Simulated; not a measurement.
The calculation used DFT PBE, scalar-relativistic, plane waves, PAW. Settings: cutoff 420 eV, Γ-centred meshes spaced at most about 0.3 Å⁻¹, and about 0.25 Å⁻¹ or finer for metals (2π included), Gaussian smearing. No spin polarisation.

Each guess is relaxed in cell and atoms at zero pressure, on a coarse mesh first where it starts far from rest and then on a converged one. The steps can't lower the symmetry of the start, but it can rise. Energies are static (0 K, no zero-point motion).

Two unrelaxed guesses for Li3LaTe:

A.

```xyz
5
Lattice="4.6968 0.0000 0.0000 0.0000 4.6968 0.0000 0.0000 0.0000 4.6968" Properties=species:S:1:pos:R:3 pbc="T T T"
Li    2.3484    0.0000    0.0000
Li    0.0000    2.3484    0.0000
Li    0.0000    0.0000    2.3484
La    0.0000    0.0000    0.0000
Te    2.3484    2.3484    2.3484
```

B.

```xyz
5
Lattice="2.2725 1.3120 5.6833 -2.2725 1.3120 5.6833 0.0000 -2.6240 5.6833" Properties=species:S:1:pos:R:3 pbc="T T T"
Li   -1.0081    0.5820   11.0422
Li    0.0000   -1.1641   11.0422
Li    1.0081    0.5820   11.0422
La    0.0000    0.0000    1.8228
Te    0.0000    0.0000   12.7856
```

Problem. Which guess leads to the lower structure, and by how much?

Solution. B ends lower, by 1.18 eV/atom. A: Pm-3m at 20.7 Å³/atom → Pm-3m (antiperovskite type) at 36.2 Å³/atom; B: R3m at 20.3 Å³/atom → R3m at 30.3 Å³/atom. The shortest distance is 2.83 Å (Li–La) in the end of A and 2.77 Å (Li–Li) in the end of B. End of A. Conventional cell: a = 5.656 Å. Around Li lie 2 La at 2.83 Å, 4 Te at 4.00 Å and 8 Li at 4.00 Å; La is surrounded by 6 Li at 2.83 Å; around Te lie 12 Li at 4.00 Å (long contacts). End of B. Conventional cell: a = 5.549 Å, c = 17.051 Å. Li is surrounded by 4 Li at 2.77 Å, 1 Te at 2.78 Å, 1 La at 3.48 Å and 2 La at 3.80 Å; La is surrounded by 3 Te at 3.22 Å, 3 Li at 3.48 Å and 6 Li at 3.80 Å; Te has 3 Li at 2.78 Å and 3 La at 3.22 Å.

Ends held by symmetry can be saddle points. Neither end is the lowest form computed: that has space group I4mm (No. 107) and lies 0.33 eV/atom below the better end. These runs have no spin–orbit coupling, which can matter for Te. Some structure types and database cells were kept out of the candidates from the start, so a known form may be missing.
